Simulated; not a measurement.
## NdAs: rattling a relaxed structure

The cell was reached from a generator's guess, though it ends in a space group that the part of the Crystallography Open Database at hand lists for this formula.

Theory: DFT PBE, scalar-relativistic, plane waves, PAW, and for the lanthanide a 4f-in-core norm-conserving potential. Settings: cutoff 660 eV, Γ-centred mesh 14×14×14 on the computed 2-atom cell, Gaussian smearing of 0.10 eV; no spin polarisation.

The cell below (2 atoms, space group Fm-3m (No. 225)) is relaxed within its symmetry.

```cif
data_structure
_symmetry_space_group_name_H-M 'P 1'
_symmetry_Int_Tables_number 1
_cell_length_a 4.2627
_cell_length_b 4.2627
_cell_length_c 4.2627
_cell_angle_alpha 60.000
_cell_angle_beta 60.000
_cell_angle_gamma 60.000
_cell_volume 54.77
loop_
_atom_site_label
_atom_site_type_symbol
_atom_site_fract_x
_atom_site_fract_y
_atom_site_fract_z
_atom_site_occupancy
Nd1 Nd 0.00000 0.00000 0.00000 1
As1 As 0.50000 0.50000 0.50000 1
```

For the test a repeat of it with 4 atoms (edges 4.26, 4.26, 7.38 Å) was strained at random (σ = 1.5 % a component), the atoms were moved at random (σ = 0.05 Å), and all was relaxed again on a coarse 6×6×6 mesh (in the run’s order of axes) with 0.20 eV smearing, with no symmetry imposed.

Question: What happens?

Answer: It returns, within 1 meV/atom of the unmoved cell on that mesh and with the same symmetry when read at 0.1 Å (R-3m at 0.01 Å, so small strains and shifts remain). So it is stable against the distortions that fit this cell and that this random move excites. Modes that don't fit the cell aren't tested.

The lanthanide is trivalent by construction, without f bands, f moments or other valences.

Wall time of the runs, where recorded: PBE single point (4 atoms), 9.1 s; PBE cell relaxation (2 runs, 2 to 4 atoms), 36 s to 4.1 min each. They ran on one thread of Arm Neoverse V2. Launch command: `dft run input.yaml --threads 1 --pin off --max-ram 2816MiB --backend cpu --events-out ev --progress --plain --runs-dir out`. The times give a sense of scale, and aren't a controlled comparison. The hosts were shared, and the program was a development build.
